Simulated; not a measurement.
Charge transition levels of a N vacancy in zincblende GaN

Supercell of 63 atoms (a = 8.996 Å, b = 8.996 Å, c = 8.996 Å, α = 90.00°, β = 90.00°, γ = 90.00°), the single k point (¼, ¼, ¼) without its symmetry partners, the program with PAW and plane waves, without spin–orbit coupling. Each charge state was relaxed with PBEsol; other functionals are single points on PBEsol atoms; where several starts ran, each row takes the lowest. The valence top and gap of the host come from its small cell on a dense mesh, with the band extrema sought between the mesh points, lined up by the mean potential. Energies hold the monopole and alignment terms (assumed dielectric constant 9.7) and put the Fermi level at the host's valence top.

PBEsol (host gap 1.70 eV):

| charge | energy less that of q = +3 (eV) | moment (μB) | nearest atoms to the placed atom or the middle of the vacant sites (Å) |
| --- | --- | --- | --- |
| +3 | 0.000 | 0 (no spin) | Ga 2.32, Ga 2.32, Ga 2.32, Ga 2.32 |
| +2 | -0.217 | 1.0 | Ga 2.13, Ga 2.13, Ga 2.14, Ga 2.15 |
| +1 | -0.508 | 0 (no spin) | Ga 1.96, Ga 1.96, Ga 1.96, Ga 1.97 |
| 0* | 1.581 | 1.0 | Ga 1.88, Ga 1.89, Ga 1.89, Ga 1.93 |
| −1* | 3.905 | 0 (no spin) | Ga 1.79, Ga 1.82, Ga 1.83, Ga 1.83 |

Where do the PBEsol transition levels lie? A level (q/q′) is [E(q′) − E(q)]/(q − q′).

Among the charges computed, from the valence top: (+3/+1) at -0.25 eV, below the gap; (+1/0) at 2.09 eV (with a starred state), above the gap; (0/−1) at 2.32 eV (with a starred state), above the gap. The state +2 is never the lowest among those computed.

HSE06 (host gap 3.00 eV):

| charge | energy less that of q = +3 (eV) | moment (μB) | nearest atoms to the placed atom or the middle of the vacant sites (Å) |
| --- | --- | --- | --- |
| +3 | 0.000 | 0 (no spin) | Ga 2.32, Ga 2.32, Ga 2.32, Ga 2.32 |
| +2 | 0.444 | 1.0 | Ga 2.13, Ga 2.13, Ga 2.14, Ga 2.15 |
| +1 | 0.846 | 0 (no spin) | Ga 1.96, Ga 1.96, Ga 1.96, Ga 1.97 |
| 0 | 3.867 | 1.0 | Ga 1.88, Ga 1.89, Ga 1.89, Ga 1.93 |
| −1 | 7.008 | 0 (no spin) | Ga 1.79, Ga 1.82, Ga 1.83, Ga 1.83 |

Where do the HSE06 transition levels lie? A level (q/q′) is [E(q′) − E(q)]/(q − q′).

Among the charges computed, from the valence top: (+3/+1) at 0.42 eV; (+1/0) at 3.02 eV, above the gap; (0/−1) at 3.14 eV, above the gap. The state +2 is never the lowest among those computed.

By HSE06 the formation energies against the elements at the valence top are 0.24 eV (q = +3), 0.68 eV (q = +2), 1.08 eV (q = +1), 4.10 eV (q = 0), 7.24 eV (q = −1). Which of these states is stable with the Fermi level 0.75 eV above the valence top?

E(q) + q·E_F gives 2.49 eV (q = +3), 2.18 eV (q = +2), 1.83 eV (q = +1), 4.10 eV (q = 0), 6.49 eV (q = −1), so q = +1.

* the charge sits partly or wholly in a band of the host, so this cell can't place a level with this state, and a match or miss with it says little.

A level within a few tenths of an eV of an edge may be shallow, or near the edge only because that functional's gap is too small. A cell of this size at one k point can't place a shallow carrier.

Semilocal functionals tend to spread a hole or an electron that a hybrid traps, and a hybrid on PBEsol atoms lacks the distortion that traps it.

Each state relaxed from few starts and may have missed a lower structure; the structure can change with the charge, also beyond the atoms listed.

The alignment term reaches 0.82 eV here, and the levels are uncertain by a good part of that.

By PBEsol the host's top filled band at this k point lies 0.16 eV below the valence top and its lowest empty band 1.15 eV above the conduction edge. A charge in those bands shifts the levels by as much, and the point-charge term doesn't apply to it.

A level outside the gap means that one of its two charge states isn't stable for a Fermi level in the gap, in this cell.

In HSE06 the nitrogen vacancy is a donor that takes the +1 state over most of the gap and gives up two more electrons only when the Fermi level is low. The four Ga dangling bonds combine into a symmetric a₁ state and a higher t₂ set. Emptying a₁ removes the Ga–Ga bonding across the vacancy, so the cations move outward, from 1.96 Å in +1 to 2.32 Å in +3. This relaxation offsets the repulsion between the paired electrons and probably explains why +2 is never lowest. The margin is slight, however, so the negative-U ordering is tentative. PBEsol puts the (+3/+1) level below the gap, perhaps because its valence top lies too high relative to the a₁ state.

The low formation energy of +3 at the valence top, 0.24 eV, suggests that vacancies would compensate acceptors in p-type material. Since this value refers to nitrogen-rich conditions, Ga-rich growth should favour them further. A neutral vacancy would have to place its extra electron in t₂ or the conduction band, and the levels found don't decide between the two.

Wall times, where recorded: PBEsol single point (4 runs, 2 to 64 atoms), 0.5 to 21 s each on 2 to 7 threads; PBEsol relaxation (5 runs, 63 atoms), 5.8 to 12 s each on one NVIDIA GB300 GPU, with 8 threads; HSE06 single point (9 runs, 2 to 64 atoms), 21 s to 5.9 min each on 2 to 8 threads, plus one NVIDIA GB300 GPU for 5 of the runs. They ran on 2 to 8 threads of Arm Neoverse V2 (where recorded), plus one NVIDIA GB300 GPU for 10 of the runs. This isn't a like-for-like benchmark. Some machines were shared with other jobs. The program was a development build.
